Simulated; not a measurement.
Elements on the sites of an ideal bcc lattice, at a guessed lattice constant:

```xyz
16
Lattice="6.5304 0.0000 0.0000 0.0000 6.5304 0.0000 0.0000 0.0000 6.5304" Properties=species:S:1:pos:R:3 pbc="T T T"
Si    0.0000    0.0000    0.0000
Si    0.0000    3.2652    0.0000
Si    3.2652    3.2652    0.0000
Si    4.8978    1.6326    1.6326
Si    0.0000    3.2652    3.2652
Si    1.6326    1.6326    4.8978
Si    1.6326    4.8978    4.8978
Si    4.8978    4.8978    4.8978
Ge    3.2652    0.0000    0.0000
Ge    0.0000    0.0000    3.2652
Ge    1.6326    1.6326    1.6326
Ge    3.2652    0.0000    3.2652
Ge    1.6326    4.8978    1.6326
Ge    4.8978    4.8978    1.6326
Ge    4.8978    1.6326    4.8978
Ir    3.2652    3.2652    3.2652
```

Cell and atoms were relaxed without symmetry on coarser meshes and computed once more. Computed with an electronic-structure code, DFT PBE, scalar-relativistic, plane waves, PAW.

Cutoff 420 eV; k points 6×5×5 on the computed 16-atom cell (Γ-centred); Gaussian smearing, width 0.10 eV; no spin polarisation.

The relaxation ran on 2×2×2 (shifted) and then 3×4×3 k points with a smearing of 0.1 eV, from sites shaken by 0.02 Å.

Task: What does the relaxation give?

Result: A volume of 18.73 Å³/atom and no gap on the mesh. It lies 0.21 eV/atom above the elements' standard states (static lattices, no corrections for gases). The atoms leave their sites by 1.28 Å (root mean square) and 2.49 Å at most, and the cell stretches by up to 21.6 % at fixed volume, so the lattice hasn't survived.

```
CELL_PARAMETERS angstrom
7.67266 0.65539 -0.34606
0.54767 6.36383 -0.69622
-0.41033 -0.80678 6.28199
ATOMIC_POSITIONS crystal
Si 0.87058 0.74706 0.02369
Si 0.10844 0.44174 0.04898
Si 0.62187 0.52821 0.98802
Si 0.76752 0.45464 0.38099
Si 0.00715 0.53373 0.67990
Si 0.29029 0.29728 0.69626
Si 0.24321 0.73799 0.67416
Si 0.63163 0.80644 0.74438
Ge 0.37987 0.03772 0.93195
Ge 0.18894 0.98333 0.40587
Ge 0.95269 0.14255 0.13664
Ge 0.48263 0.09723 0.33322
Ge 0.37602 0.59920 0.24103
Ge 0.77762 0.87347 0.42809
Ge 0.81278 0.24112 0.72553
Ir 0.51006 0.47051 0.58853
```

Spin-orbit coupling is left out, which matters for the bands of heavy elements.

Cost: 2 runs of about 17 core-minutes in all (earlier runs that led there not counted), on Intel Xeon Platinum 8488C (Sapphire Rapids) (shared hosts).